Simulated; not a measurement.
Suppose Be3Te4 takes space group Pmn2_1 (No. 31), with Be on 2a and 4b; Te on 2a, 4b and 2a. The guess for Be3Te4 was proposed by analogy with related compounds.

The calculation used an electronic-structure code, DFT PBE, scalar-relativistic, plane waves, PAW. Cutoff 420 eV, Γ-centred mesh, Gaussian smearing, no spin polarisation.

Energies over the elements count from the elements' standard structures at the same level, with no fitted energy shifts.

Q: Predict the relaxed structure.

A:

Space group Pmn2_1 (No. 31). a = 6.717 Å, b = 7.420 Å, c = 6.857 Å, α = 90.00°, β = 90.00°, γ = 90.00°
```csv
atom,site,symmetry,x,y,z
Be,2a,m..,0.5000,0.8447,0.0159
Be,4b,1,0.2509,0.3504,0.0091
Te,2a,m..,0.5000,0.1435,0.8613
Te,4b,1,0.7455,0.3513,0.3649
Te,2a,m..,0.0000,0.1436,0.8698
```

Around Be on a site of symmetry m lie 4 Te at 2.43–2.47 Å; around Be on a site of symmetry 1 lie 4 Te at 2.42–2.49 Å; Te on a site of symmetry m has 3 Be at 2.46–2.49 Å; around Te on a site of symmetry 1 lie 3 Be at 2.42–2.47 Å; 1 more site not described. Another local minimum with the same sites may exist.

Q: Where does its energy lie, and is it a metal?

A: The energy over the elements is −0.14 eV/atom and the gap on the 6×4×6 mesh of the 14-atom cell is 0 eV (a metal).

The last run used Gaussian smearing of 0.10 eV. Spin–orbit coupling, which can matter for Te, is left out. The reference form of Te is held partly by dispersion forces, which this level lacks. Symmetry constrained the relaxation, so the result can be a saddle point. Another cell of the same search, in Pmm2, lies 66 meV/atom lower, so this cell isn't the stable form at this level.

Time and hardware: 3 of the runs behind this (PBE cell relaxation; inputs of 14 atoms) took 2.2 to 14 min of wall time each, on 1 to 4 threads of AMD EPYC 7R43 (Zen 3). Launch command of the longest: `dft run input.yaml --threads 1 --pin off --max-ram 2560MiB --backend cpu --events-out ev --progress --plain --runs-dir out`. The hosts were shared with other jobs. The program was a development build.
